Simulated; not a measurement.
Theory: DFT PBE, scalar-relativistic, plane waves, PAW. Settings: cutoff 420 eV, Γ-centred meshes spaced at most about 0.3 Å⁻¹ (2π included), Gaussian smearing. No spin polarisation in the final relaxations.

All energies are static (0 K, no zero-point motion).

Two forms of GaP were relaxed alike.

A.

```
Ga P
1.0
     6.63329    0.00000    0.00000
     0.00000    6.63329    0.00000
     0.00000    0.00000    3.73330
Ga P
4 4
Direct
  0.16991 0.16991 0.50000
  0.33009 0.66991 0.25000
  0.83009 0.83009 0.00000
  0.66991 0.33009 0.75000
  0.67105 0.67105 0.50000
  0.32895 0.32895 0.00000
  0.17105 0.82895 0.75000
  0.82895 0.17105 0.25000
```

B.

```
Ga P
1.0
     7.51458    0.00000    0.00000
     0.00000    3.94280    0.00000
     0.00000    0.00000    6.60279
Ga P
4 4
Cartesian
  6.3173 2.9571 2.6725
  4.9546 0.9857 5.9739
  2.5600 2.9571 0.6289
  1.1973 0.9857 3.9303
  6.2699 0.9857 4.0272
  5.0019 2.9571 0.7258
  2.5127 0.9857 5.8769
  1.2446 2.9571 2.5756
```

Problem. Which form is favoured at zero pressure, and by what margin per atom?

Solution. B is lower, by 118 meV/atom. A has space group P4_32_12 (No. 96), 20.5 Å³/atom and a gap of 0.64 eV on its mesh; B has space group Pnma (No. 62), 24.5 Å³/atom and a gap of 1.02 eV. The lower one is the more open, so pressure narrows the difference. In A, Ga has 4 P at 2.39–2.45 Å; P has 4 Ga at 2.39–2.45 Å. In B, around Ga lie 4 P at 2.35–2.44 Å; around P lie 4 Ga at 2.35–2.44 Å. Both come from invented guesses. The part of the Crystallography Open Database at hand lists GaP in space group No. 216, which no cell shown has.

Kohn–Sham gaps at this level usually fall short of measured ones. With atoms moved at random, P4_32_12 came back. Other cells relaxed within their symmetry can be saddle points.

The preference for B is most likely a matter of bond angles rather than bond count or length. Both forms are fully heteropolar four-connected networks with nearly equal Ga–P distances, but the coordinates show that the tetrahedra in A are the more distorted, with some P–Ga–P angles opened far beyond the ideal. Such bending weakens sp³ overlap, and this probably outweighs what A gains from closer packing. B isn't strain-free either: it contains four-membered Ga–P rings, whose angles at Ga are close to square. Its wider gap is consistent with a better separation of bonding and antibonding states, though differences in network topology may contribute as much.

The ordering concerns these two networks only. Zincblende, the known ground state of GaP, combines ideal tetrahedra with six-membered rings and should lie below both. Compression favours A over B, but that doesn't make A a likely high-pressure phase, since GaP is known to give up tetrahedral bonding for higher coordination under pressure.

Run times: of two of the runs behind this (PBE cell relaxation; inputs of 8 atoms), the shorter took 56 s of wall time and the longer 3.2 min, on one thread of Arm Neoverse V2 or Intel Xeon Platinum 8375C (Ice Lake). Launch command: `dft run input.yaml --threads 1 --pin off --max-ram 2560MiB --backend cpu --events-out ev --progress --plain --runs-dir out`. The hosts were shared with other jobs. The program was a development build.
